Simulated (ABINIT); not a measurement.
Runs of ABINIT 10.8.3 (patched build) on TiAs. Symmetry: F-43m, No. 216, cubic system. Conventional cell: a = 5.763 Å, b = 5.763 Å, c = 5.763 Å, α = 90.00°, β = 90.00°, γ = 90.00°. Around Ti (site symmetry -43m) lie 4 As at 2.50 Å. As (site symmetry -43m) has 4 Ti at 2.50 Å as nearest neighbours. The cell was built by a generator and needn't be a form met in nature.

```tsv
task	level	potentials or basis	cell	k mesh	cutoff (eV)	stop of the response cycle (tolvrs)	acoustic sum rule (asr)	fine-grid cutoff	cell freedom (optcell)	optimiser (ionmov)	gap on the mesh (eV)	pressure (GPa)	relaxed volume (Å³/atom)
phonons	PBE+D3(BJ)	JTH PAW PBE v2.0	as given	4 × 4 × 4, with 4 shifts	408	1e-08	2	816.342 eV	-	-	-	-2.7	-
relaxation of cell and atoms	PBE+D3	JTH PAW PBE v2.0 sp	relaxed	6 × 6 × 6	408	-	-	816.342 eV	2	2	none	0.0	(a)
relaxation of cell and atoms	PBE+D2	SG15 NC PBE v1.2	relaxed	6 × 6 × 6	707	-	-	-	2	2	none	0.0	23.01
relaxation of cell and atoms	PBEsol	PseudoDojo NC SR PBEsol v0.4.1 standard	relaxed	6 × 6 × 6	1143	-	-	-	2	2	none	0.0	23.01
single point	LDA	JTH PAW LDA v2.0 sp	as given	6 × 6 × 6	408	-	-	816.342 eV	-	-	none	-4.8	-
single point	PBE+D3(BJ)	JTH PAW PBE v2.0	as given	6 × 6 × 6	408	-	-	816.342 eV	-	-	none	-2.8	-
```

Alike in all rows: no spin polarisation; smearing fermi-dirac 0.05 eV.

Task: Fill in the values left out.

Result: (a) 23.43.

Caveats: pairwise dispersion overbinds metals, which lowers pressure and volume (some runs); this set keeps more shells in the core, which shifts pressures and gaps (some runs); the mesh is coarse for a metal's response (some runs).

A k mesh can miss the band edges, and the runs leave out spin-orbit coupling on As.

A gap of «none» marks a metal or a gap under the smearing width.

Not every run made on this cell is shown here.

Wall-clock times: LDA single point (2 atoms), 7.6 s; PBE+D3(BJ) single point (2 atoms), 15 s; PBE+D3 cell relaxation (2 atoms), 36 s; PBE+D2 cell relaxation (2 atoms), 70 s; PBE+D3(BJ) phonon run, 3.8 min; PBEsol cell relaxation (2 atoms), 4.3 min. They ran on one thread of Arm Neoverse V1. Launch command of the longest: `abinit run.abi > log 2>&1`. This isn't a like-for-like benchmark. The hosts were shared with other jobs.
